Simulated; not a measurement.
Relaxed sheet of Ti2C (a trial structure of the M2X type):

```yaml
crystal:
  lattice:
    - [3.00645, 0.00000, 0.00000]
    - [-1.50323, 2.60366, 0.00000]
    - [0.00000, 0.00000, 30.00000]
  periodic: [true, true, false]
  atoms:
    - { symbol: Ti, position: [0.33333, 0.66667, 0.53859] }
    - { symbol: Ti, position: [0.66667, 0.33333, 0.46141] }
    - { symbol: C, position: [0.00000, 0.00000, 0.50000] }
```

The calculation used DFT PBE+D3(BJ), scalar-relativistic, plane waves, PAW. Settings: cutoff 420 eV, Γ-centred mesh 18×18×1 on the computed 3-atom cell, Gaussian smearing of 0.10 eV; no spin polarisation. No periodic images along c.

Atoms relax at each strain; stress is positive in compression. Unstrained: gap none (metal or semimetal), thickness 2.315 Å.

Q: How does it respond to biaxial strain of -4, -2, +2, +4, +7 %?

A:
```csv
strain (%),ΔE (meV/cell),σxx (N/m),σyy (N/m),gap,thickness (Å)
-4,161.5,9.03,9.03,none (metal or semimetal),2.394
-2,37.8,4.13,4.13,none (metal or semimetal),2.355
+2,35.4,-3.26,-3.26,none (metal or semimetal),2.272
+4,129.2,-5.64,-5.64,none (metal or semimetal),2.220
+7,342.8,-7.65,-7.65,none (metal or semimetal),2.123
```

Spin polarisation was left out, and a magnetic state may lie lower.

Wall times with 3 atoms in the input, where recorded: PBE+D3(BJ) relaxation (5 runs), 22 to 42 s each; PBE+D3(BJ) cell relaxation, 45 s. They ran on one thread of AMD EPYC 7R43 (Zen 3). The times give a sense of scale, and aren't a controlled comparison. The hosts were shared, and the program was a development build.
